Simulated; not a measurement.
## Structure optimisation: niobium, omega (AlB2-type)

Level of theory: DFT, RPBE, plane waves (420 eV) with PAW, scalar-relativistic. The PAW files were generated under PBE, with cores re-solved for the functional.

k-point mesh 8×8×11, Fermi-Dirac smearing 0.1 eV, no spin polarisation. Cell and atoms relax.

Starting structure:

```
Nb
1.0
     4.66588    0.00000    0.00000
    -2.33294    4.04077    0.00000
     0.00000    0.00000    2.86018
Nb
3
Cartesian
  0.0000 0.0000 0.0000
  0.0000 2.6938 1.4301
  2.3329 1.3469 1.4301
```

Question: The pressure at the start is 8.2 GPa. By how much does the volume change?

Answer: From 17.98 to 18.83 Å³ per atom, 4.7 %. The final cell has a = 4.912 Å, c = 2.703 Å (c/a = 0.550).

Question: How much energy does the relaxation gain?

Answer: 123.3 meV per atom.

Path of the relaxation (the plane waves are chosen anew near the end, which can shift the energy a little):

```
step  E − E(final) (meV/atom)  V (Å³/atom)  P (GPa)  max force (eV/Å)
   0                   123.27       17.975     8.23             0.000
   1                    14.22       19.227    -3.32             0.000
   2                     1.08       19.004    -1.42             0.000
   3                     0.26       18.848    -0.15             0.000
   4                     0.24       18.829     0.00             0.000
   5                     0.00       18.829    -0.01             0.000
```

The RPBE relaxation behind this (3 atoms in its input) took 12 s of wall time on 2 threads of Arm Neoverse V1. The host was shared, so the time is rough. The program was a development build.
